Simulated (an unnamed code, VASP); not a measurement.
S: VASP beside the unnamed code

INCAR

```
PREC = Accurate ; ENCUT = 600
EDIFF = 1E-6 ; ISMEAR = 0
SIGMA = 0.1 ; LREAL = False
LASPH = True ; NELM = 80
ALGO = Normal ; ISIF = 3
LWAVE = False ; LCHARG = False
GGA = PE ; IBRION = 2
NSW = 90 ; EDIFFG = -0.04
```

KPOINTS

```
regular mesh
0
Gamma
  6 6 6
```

POSCAR

```
S
1.0
    3.1552381111      0.0000000000      0.0000000000
    0.0000000000      3.1552381111      0.0000000000
    0.0000000000      0.0000000000      3.2328434429
S
1
Direct
    0.0000000000      0.0000000000      0.0000000000
```

Input for the unnamed code:

```yaml
crystal:
  lattice:
    - [3.1552381111, 0.0, 0.0]
    - [0.0, 3.1552381111, 0.0]
    - [0.0, 0.0, 3.2328434429]
  atoms:
    - { symbol: S, position: [0.0, 0.0, 0.0] }
basis:
  ecutwfc: 420
kpoints:
  mp_grid: { grid: [6, 6, 6] }
hamiltonian:
  xc: pbe
scf:
  occupations: { method: gaussian, width: 0.1 }
  lower_state_search: "off"
output:
  forces: true
  stress: true
  eigenvalues: true
relax:
  adjacent_minimum: "off"
  f_tol: 0.04
  max_steps: 70
  cell: { stress_tol: 0.4 }
```

Alike in both runs: task relaxation of cell and atoms; functional PBE; k mesh 6 × 6 × 6; occupations gaussian, width 0.1 eV; no spin polarisation.

|  | VASP | unnamed code |
| --- | --- | --- |
| version | VASP 6.6.1 | unnamed code |
| potentials or method | VASP PAW PBE potentials, release 64 (S) | scalar-relativistic, plane waves, PAW |
| plane-wave cutoff (eV) | 600 | 420 |
| valence electrons in the cell | 6 | 6 |

```tsv
	VASP	unnamed code	unnamed code less VASP
gap on the k mesh at the Fermi level, each at its own relaxed structure (eV)	none	none	-
relaxed volume (Å³/atom)	25.15	25.58	+0.424
relaxed cell length with the largest relative difference (Å)	4.513	4.591	+0.0780
energy change over the relaxation (meV/atom)	-1255	-1250	+4.3
```

A gap of «none» marks a metal or a gap that the smearing closes.

Caveats: the volume moved by over 15 % (VASP).
